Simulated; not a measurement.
Method: DFT PBE, scalar-relativistic, plane waves, PAW. All cells share a 420 eV cutoff and Γ-centred k meshes spaced at most about 0.3 Å⁻¹ (about 0.25 or finer for metals, 2π included). No spin polarisation in the final relaxations.

Each of these unrelaxed guesses is relaxed in cell and atoms within its symmetry. A guess keeps its type if space group and coordination stay and the shape of the cell changes little (axis ratios within about 15 %, angles within 6°); the volume may change.

1. HfCl5

```
CELL_PARAMETERS angstrom
3.23605 1.86833 4.52808
-3.23605 1.86833 4.52808
0.00000 -3.73667 4.52808
ATOMIC_POSITIONS crystal
Hf 0.00000 0.00000 0.00000
Cl 0.00000 0.00000 0.50000
Cl 0.50000 0.00000 0.00000
Cl 0.00000 0.50000 0.00000
Cl 0.56887 0.56887 0.56887
Cl 0.43113 0.43113 0.43113
```

2. Ta2SiOF2

```
CELL_PARAMETERS angstrom
3.08901 0.00000 0.00000
-1.54450 2.67516 0.00000
0.00000 0.00000 8.31549
ATOMIC_POSITIONS crystal
Ta 0.00000 0.00000 0.11834
Ta 0.33333 0.66667 0.87165
Si 0.00000 0.00000 0.44997
O 0.66667 0.33333 0.99740
F 0.00000 0.00000 0.69194
F 0.33333 0.66667 0.31070
```

3. SnGe2Te3

```
CELL_PARAMETERS angstrom
4.31425 0.00000 0.00000
-2.15712 3.73625 0.00000
0.00000 0.00000 10.56770
ATOMIC_POSITIONS crystal
Sn 0.00000 0.00000 0.00000
Ge 0.33333 0.66667 0.66667
Ge 0.66667 0.33333 0.33333
Te 0.00000 0.00000 0.50000
Te 0.33333 0.66667 0.16667
Te 0.66667 0.33333 0.83333
```

4. BiO5

```
CELL_PARAMETERS angstrom
2.79694 0.00000 0.00000
-1.39847 2.42222 0.00000
0.00000 0.00000 14.13376
ATOMIC_POSITIONS crystal
Bi 0.00000 0.00000 0.00000
O 0.66667 0.33333 0.83495
O 0.00000 0.00000 0.66732
O 0.66667 0.33333 0.50000
O 0.00000 0.00000 0.33268
O 0.66667 0.33333 0.16505
```

Problem. Which keep their type?

Solution. Guess 3 keeps its type.

| guess | kept | start group | end group | V start (Å³/atom) | V end | b/a and c/a, end over start | nearest neighbours start | nearest neighbours end |
| --- | --- | --- | --- | --- | --- | --- | --- | --- |
| 1 | no | R-3m | R-3m | 27.4 | 22.8 | 1.00, 0.68 | Cl 1/10, Hf 6 | Cl 1/2, Hf 6 |
| 2 | no | P3m1 | P3m1 | 11.5 | 16.7 | 1.00, 1.65 | F 1/6, O 6, Si 4, Ta 3/6 | F 3, O 3, Si 3, Ta 3 |
| 3 | yes | P-3m1 | P-3m1 | 28.4 | 29.0 | 1.00, 1.00 | Ge 6, Sn 6, Te 6 | Ge 6, Sn 6, Te 6 |
| 4 | no | P-6m2 | P-6m2 | 16.0 | 18.4 | 1.00, 0.61 | Bi 12, O 12 | Bi 6, O 1/4/6 |

Neighbours count within 15 % of an atom's shortest distance; end groups are read at 0.02 Å (0.05 Å in metals).

No dispersion correction is applied, so the spacing and binding between layers, chains or molecules are poorly described (Ta2SiOF2 P3m1, BiO5 P-6m2). Spin–orbit coupling, which can matter for Bi, Hf, Ta and Te, is left out. In HfCl5 R-3m, BiO5 P-6m2 an odd number of electrons in the primitive cell allows no gap without spin; a larger cell or a magnetic state could open one. A magnetic state wasn't ruled out in cells without spin, among them BiO5 P-6m2. Cells relaxed within their symmetry can be saddle points.

In counts of neighbours, a slash parts the counts of unlike sites.

Cost: 4 of the runs behind this (PBE cell relaxation; inputs of 6 atoms) took 1.8 to 8 min of wall time each, on one thread of AMD EPYC (Zen 3) or Arm Neoverse V2. Launch command: `dft run input.yaml --threads 1 --pin off --max-ram 2560MiB --backend cpu --events-out ev --progress --plain --runs-dir out`. The hosts were shared with other jobs. The program was a development build.
